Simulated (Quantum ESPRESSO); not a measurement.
CuO:

```
Cu O
1.0
     3.28802    0.00000    0.00000
    -1.64401    2.84751    0.00000
     0.00000    0.00000    5.38502
Cu O
2 2
Direct
  0.66667 0.33333 0.00000
  0.33333 0.66667 0.50000
  0.66667 0.33333 0.62520
  0.33333 0.66667 0.12520
```

Measurements of this composition are mostly on another form, of space group No. 15.

Below is the output of Quantum ESPRESSO 7.5 for this cell. Logs are shortened: lines on timing, memory, paths and dates and some standing lists are left out, and cuts for length are marked.

```text
This program is part of the open-source Quantum ESPRESSO suite
     for quantum simulation of materials; please cite
         "P. Giannozzi et al., J. Phys.:Condens. Matter 21 395502 (2009);
         "P. Giannozzi et al., J. Phys.:Condens. Matter 29 465901 (2017);
         "P. Giannozzi et al., J. Chem. Phys. 152 154105 (2020);
     in publications or presentations arising from this work. More details at

     file Cu.paw.z_11.ld1.psl.v1.0.0-low.upf: wavefunction(s)  4S 3D renormalized
     file O.pbe-n-kjpaw_psl.0.1.UPF: wavefunction(s)  2P renormalized
     Message from routine setup:
     using ibrav=0 with symmetry is DISCOURAGED, use correct ibrav instead

     G-vector sticks info
     --------------------
     sticks:   dense  smooth     PW     G-vecs:    dense   smooth      PW
     Sum        1159     583    169                52969    18763    3039

     Using Slab Decomposition

     bravais-lattice index     =            0
     lattice parameter (alat)  =       6.2135  a.u.
     unit-cell volume          =     340.2397 (a.u.)^3
     number of atoms/cell      =            4
     number of atomic types    =            2
     number of electrons       =        34.00
     number of Kohn-Sham states=           25
     kinetic-energy cutoff     =      55.0000  Ry
     charge density cutoff     =     440.0000  Ry
     scf convergence threshold =      8.0E-10
     mixing beta               =       0.5000
     number of iterations used =            8  plain     mixing
     Exchange-correlation= SLA  PW   PBX  PBC
                           (   1   4   3   4   0   0   0)

     celldm(1)=   6.213466  celldm(2)=   0.000000  celldm(3)=   0.000000
     celldm(4)=   0.000000  celldm(5)=   0.000000  celldm(6)=   0.000000

     crystal axes: (cart. coord. in units of alat)
               a(1) = (   1.000000   0.000000   0.000000 )
               a(2) = (  -0.500000   0.866025   0.000000 )
               a(3) = (   0.000000   0.000000   1.637769 )

     reciprocal axes: (cart. coord. in units 2 pi/alat)
               b(1) = (  1.000000  0.577350 -0.000000 )
[... 41 lines left out ...]
         4        O      tau(   4) = (   0.0000000   0.5773503   0.2050487  )

     number of k points=    36  Fermi-Dirac smearing, width (Ry)=  0.0037
                       cart. coord. in units 2pi/alat
        k(    1) = (   0.0000000   0.0000000   0.0000000), wk =   0.0049383
        k(    2) = (   0.0000000   0.0000000   0.1221173), wk =   0.0098765
        k(    3) = (   0.0000000   0.0000000   0.2442347), wk =   0.0098765
        k(    4) = (   0.0000000   0.1283001   0.0000000), wk =   0.0296296
        k(    5) = (   0.0000000   0.1283001   0.1221173), wk =   0.0592593
        k(    6) = (   0.0000000   0.1283001   0.2442347), wk =   0.0592593
[... 28 lines left out ...]
        k(   35) = (   0.3333333   0.5773503   0.1221173), wk =   0.0197531
        k(   36) = (   0.3333333   0.5773503   0.2442347), wk =   0.0197531

     Dense  grid:    52969 G-vectors     FFT dimensions: (  45,  45,  72)

     Smooth grid:    18763 G-vectors     FFT dimensions: (  30,  30,  50)

     Initial potential from superposition of free atoms

     starting charge      33.9995, renormalised to      34.0000
     Starting wfcs are   26 randomized atomic wfcs

     Self-consistent Calculation

     iteration #  1     ecut=    55.00 Ry     beta= 0.50
     Davidson diagonalization with overlap
     ethr =  1.00E-02,  avg # of iterations =  4.4

     total energy              =    -508.83355081 Ry
     estimated scf accuracy    <       1.05924258 Ry
[... 57 lines left out ...]
     iteration # 10     ecut=    55.00 Ry     beta= 0.50
     Davidson diagonalization with overlap
     ethr =  3.71E-11,  avg # of iterations =  1.9

     End of self-consistent calculation

          k = 0.0000 0.0000 0.0000 (  2335 PWs)   bands (ev):

   -11.8976 -11.3543   1.0006   2.0733   2.0733   2.0872   2.2645   2.2645
     4.4700   4.4700   4.7349   4.7349   4.8284   6.4361   6.4361   7.0462
     7.1521   7.1521   7.3359  12.0370  14.1139  19.8527  19.8527  20.4302
    20.9382
[... 241 lines left out ...]
   -11.2283 -11.2283   1.4369   1.4369   1.8046   1.8112   2.6467   2.6467
     4.3717   4.4361   4.7942   4.7942   5.0494   5.0494   5.2011   5.4739
     5.9935   5.9935  14.3797  14.3905  14.5473  14.5473  15.4431  15.4431
    20.9776

     the Fermi energy is     6.4121 ev

!    total energy              =    -509.35157855 Ry
     total all-electron energy =     -6920.804896 Ry
     estimated scf accuracy    <          5.0E-10 Ry
     smearing contrib. (-TS)   =      -0.00372903 Ry
     internal energy E=F+TS    =    -509.34784952 Ry

     The total energy is F=E-TS. E is the sum of the following terms:
     one-electron contribution =    -113.02461762 Ry
     hartree contribution      =      93.67083757 Ry
     xc contribution           =    -103.75447982 Ry
     ewald contribution        =    -187.51246448 Ry
     one-center paw contrib.   =    -198.72712517 Ry

     convergence has been achieved in  10 iterations

     Forces acting on atoms (cartesian axes, Ry/au):

     atom    1 type  1   force =     0.00000000    0.00000000   -0.00288407
     atom    2 type  1   force =     0.00000000   -0.00000000   -0.00288407
     atom    3 type  2   force =    -0.00000000    0.00000000    0.00288407
     atom    4 type  2   force =     0.00000000    0.00000000    0.00288407

     Total force =     0.005768     Total SCF correction =     0.000017

     Computing stress (Cartesian axis) and pressure

          total   stress  (Ry/bohr**3)                   (kbar)     P=      -94.02
  -0.00067037   0.00000000   0.00000000          -98.61        0.00        0.00
   0.00000000  -0.00067037   0.00000000            0.00      -98.61        0.00
   0.00000000   0.00000000  -0.00057660            0.00        0.00      -84.82

=------------------------------------------------------------------------------=
   JOB DONE.
=------------------------------------------------------------------------------=
```

Question: What input gives this log?

Answer: Single point with PBE, no spin polarisation. The files as run (others can give the same):

pw.in
```
&CONTROL
  calculation = 'scf'
  prefix = 'pwscf'
  outdir = './tmp'
  pseudo_dir = './pseudo'
  tprnfor = .true.
  tstress = .true.
  disk_io = 'nowf'
/
&SYSTEM
  ibrav = 0
  nat = 4
  ntyp = 2
  ecutwfc = 55
  ecutrho = 440
  nbnd = 25
  occupations = 'smearing'
  smearing = 'fd'
  degauss = 0.00367493
/
&ELECTRONS
  conv_thr = 8d-10
  electron_maxstep = 120
  mixing_beta = 0.5
/
ATOMIC_SPECIES
Cu    63.5460 Cu.paw.z_11.ld1.psl.v1.0.0-low.upf
O     15.9990 O.pbe-n-kjpaw_psl.0.1.UPF
CELL_PARAMETERS angstrom
   3.2880244300    0.0000000000    0.0000000000
  -1.6440122100    2.8475126800    0.0000000000
   0.0000000000    0.0000000000    5.3850248600
ATOMIC_POSITIONS crystal
Cu     0.6666666667    0.3333333333    0.0000000000
Cu     0.3333333333    0.6666666667    0.5000000000
O      0.6666666667    0.3333333333    0.6252000000
O      0.3333333333    0.6666666667    0.1252000000
K_POINTS automatic
9 9 5 0 0 0
```

Potentials or basis: SSSP 1.3 efficiency PBE.
The run is started by
```console
$ OMP_NUM_THREADS=1 pw.x -in pw.in > pw.out
```

Caveat: the run has no spin polarisation.

Time and hardware: the PBE single point behind this (4 atoms in its input) took 33 s (wall time) on one thread of Intel Xeon Platinum 8488C (Sapphire Rapids). The host was shared with other jobs.
